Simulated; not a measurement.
Theory: DFT PBE, scalar-relativistic, plane waves, PAW, and for the lanthanide a 4f-in-core norm-conserving potential. All cells share a 690 eV cutoff and Γ-centred k meshes spaced at most about 0.3 Å⁻¹ (about 0.25 or finer for metals, 2π included). No spin polarisation in the final relaxations.

Temperature and zero-point effects are left out.

Two forms of YHo were relaxed alike.

A.

```
Y Ho
1.0
     4.00359    0.00000    0.00000
     0.00000    4.00359    0.00000
     0.00000    0.00000    4.00359
Y Ho
1 1
Cartesian
  0.0000 0.0000 0.0000
  2.0018 2.0018 2.0018
```

B.

```
Y Ho
1.0
     3.34527    0.00000    0.00000
     0.00000    3.34527    0.00000
     0.00000    0.00000   11.80428
Y Ho
2 2
Direct
  0.00000 0.00000 0.75000
  0.00000 0.00000 0.25000
  0.00000 0.50000 0.00000
  0.50000 0.00000 0.50000
```

Question: Which is lower in energy, and by how much?

Answer: A is lower, by 0.32 eV/atom. A has the caesium chloride type, space group Pm-3m (No. 221), 32.1 Å³/atom and no gap on its mesh; B has space group P4_2/mmc (No. 131), 33.0 Å³/atom and no gap. Counting all near atoms (those within 1.25 times the shortest distance at each site; a plus sign parts nearer from farther groups), A has Y 8+6, Ho 8+6 and B has Y 8, Ho 8. Even the lower one lies +0.14 eV/atom against the reference forms of the elements (uncorrected), so neither is stable at this level. In A, around Y lie 8 Ho at 3.47 Å and 6 Y at 4.00 Å; around Ho lie 8 Y at 3.47 Å and 6 Ho at 4.00 Å. In B, Y has 4 Y at 3.35 Å and 4 Ho at 3.39 Å; around Ho lie 4 Ho at 3.35 Å and 4 Y at 3.39 Å. Both come from invented guesses. A third cell relaxed alike, in P4/mmm, lies 111 meV/atom below the lower of the two.

Cells relaxed within their symmetry can be saddle points.

The lanthanide is trivalent by construction, without f bands, f moments or other valences.

Run times: 3 of the runs behind this (PBE cell relaxation; inputs of 2 to 4 atoms) took 98 s to 6.7 min of wall time each, on one thread of Intel Xeon at 2.5 GHz (Skylake/Cascade Lake). Launch command: `dft run input.yaml --threads 1 --pin off --max-ram 2560MiB --backend cpu --events-out ev --progress --plain --runs-dir out`. The hosts were shared with other jobs. The program was a development build.
